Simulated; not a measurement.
**Levels of theory for In₂SbAs (ordering on zincblende)**

All numbers come from an electronic-structure code. Note: simulated data, non-magnetic, for a generated structure that need not be the stable one.

Structure: In₂SbAs as one 8-atom ordering (Cm) on the zincblende lattice, at its r2SCAN minimum. The symmetry is Cm (No. 8, monoclinic); a = 14.838 Å, b = 4.481 Å, c = 7.759 Å, β = 100.1° in the conventional setting, 31.74 Å³ an atom. As has 4 In at 2.66–2.68 Å; Sb has 4 In at 2.81–2.83 Å; As has 4 In at 2.64–2.68 Å; Sb has 4 In at 2.81–2.84 Å; In has 2 As at 2.68 Å and 2 Sb at 2.82–2.83 Å; In has 2 As at 2.66 Å and 2 Sb at 2.81 Å; In has 3 As at 2.66–2.68 Å and 1 Sb at 2.84 Å; In has 1 As at 2.64 Å and 3 Sb at 2.81–2.83 Å.

```cif
data_structure
_symmetry_space_group_name_H-M 'Cm'
_symmetry_Int_Tables_number 8
_cell_length_a 14.8379
_cell_length_b 4.4811
_cell_length_c 7.7590
_cell_angle_alpha 90.000
_cell_angle_beta 100.113
_cell_angle_gamma 90.000
_cell_volume 507.88
loop_
_atom_site_label
_atom_site_type_symbol
_atom_site_symmetry_multiplicity
_atom_site_Wyckoff_symbol
_atom_site_fract_x
_atom_site_fract_y
_atom_site_fract_z
_atom_site_occupancy
As1 As 2 a 0.49924 0.50000 0.99407 1
Sb1 Sb 2 a 0.00068 0.50000 0.50367 1
As2 As 2 a 0.25254 0.00000 0.75771 1
Sb2 Sb 2 a 0.24778 0.50000 0.24387 1
In1 In 2 a 0.05473 0.50000 0.17171 1
In2 In 2 a 0.07023 0.00000 0.70187 1
In3 In 2 a 0.31743 0.50000 0.92584 1
In4 In 2 a 0.30737 0.00000 0.45124 1
```

Gaps on the r2SCAN cell, each the least over its mesh and the special points:

| level | k mesh | gap (eV) | kind | edges | least direct gap (eV) | rough cost |
| --- | --- | --- | --- | --- | --- | --- |
| PBE | 6×6×4 | 0.01 | indirect | Γ–M₂ (0.10) → Γ | 0.04 | 3 core-minutes |
| r2SCAN | 6×6×4 | 0.01 | indirect | Γ–M₂ (0.10) → Γ | 0.09 | 4 core-minutes |
| HSE06 | 4×4×2 | 0.14 | direct | Γ | 0.14 | 30 core-minutes |

All runs use a smearing of 0.02 eV.
Wave cutoffs: 420 eV, 500 eV (r2SCAN).
Points off the special ones are mesh points or PBE's searched band edges, reused at the other levels.
Costs come from shared machines and give only the order; PBE's includes the band path. The runs had 4 threads of Arm Neoverse V1, with other jobs on the host.

With HSE06 the gap is 0.14 eV and direct, at Γ. With r2SCAN, at Γ the top three valence levels group as 1+1+1 from the top, spread over 51 meV.

Direct and least gap lie within 0.04 eV at some levels, so the kind of gap isn't settled.

Spin-orbit coupling is left out, which matters wherever the heavy atoms make up the band edges.

Gaps or overlaps of about a tenth of an eV are at the limit of these meshes: between the points read a gap can be smaller or closed.

The meshes of the hybrids are coarse, so their gaps aren't converged to the digits shown.

The splittings at Γ are without spin-orbit coupling, which is tenths of an eV in such compounds, regroups them and changes the shifts of the gap.
